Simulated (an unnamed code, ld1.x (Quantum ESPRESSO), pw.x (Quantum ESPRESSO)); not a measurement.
## Equation-of-state test of one TM potential (C)

C (Z = 6), norm-conserving Troullier–Martins (Kleinman–Bylander form), made with ld1.x (Quantum ESPRESSO) 7.5 (PBEsol, scalar-relativistic). Core [He], reference 2s2 2p2. Waves: 2s (bound): rc 1.15 bohr; 2p (bound): rc 2.25 bohr; 3d channel at -0.05 Ry: rc 2.10 bohr. Local part: all-electron potential smoothed inside 2.05 bohr (lloc = -1). Core correction: a·sin(br)/r model core inside 0.65 bohr.

Crystal test: fcc C in pw.x 7.5, no spin, 18³ k-points, Fermi–Dirac smearing 0.01 Ry, cutoffs 110/440 Ry. The reference is all-electron LAPW (unnamed code) with the same functional, mesh and smearing; V0 and B0 come from Birch–Murnaghan fits to the pressures at five volumes. Errors are pseudo minus all-electron; Δ is the rms difference of the E(V) curves that follow from these fits, minima aligned, over ±6 % about the mean V0. Mesh and smearing are coarse, so the numbers serve the comparison and aren't converged zero-temperature values; the lattice is a test structure that the element need not adopt.

| V (Å³/atom) | P all-electron (GPa) | P pseudo (GPa) |
| --- | --- | --- |
| 6.796 | 5.38 | 10.92 |
| 6.975 | 0.61 | 5.88 |
| 7.154 | -3.62 | 1.37 |
| 7.333 | -7.38 | -2.65 |
| 7.512 | -10.73 | -6.24 |

All-electron: a0 = 3.037 Å (V0 = 7.00 Å³/atom), B0 = 172.8 GPa.

Pseudopotential: mean pressure error (GPa): +5.01; a0 (Å): 3.067; a0 error (%): +1.01; B0 error (%): -4.4; Δ (meV/atom): 7.8. The largest radius (2.25 bohr) exceeds half the bond length (2.04 bohr), so the spheres overlap, which is one possible source of error among others. This is a poor potential for the solid.

Question: At the middle volume, how do free energy and pressure move when the wave cutoff is lowered (ecutrho kept at four times it)?

Answer:

```tsv
cutoff (Ry)	shift of F (meV/atom)	shift of P (GPa)
50	+52.9	-0.17
66	+38.4	-1.40
88	+9.2	-0.99
```

The run at the middle volume (195 k-points, 6 iterations) took about 20 s on one core of a shared host (Neoverse-V1, 32 threads, 247 GiB, load 18).
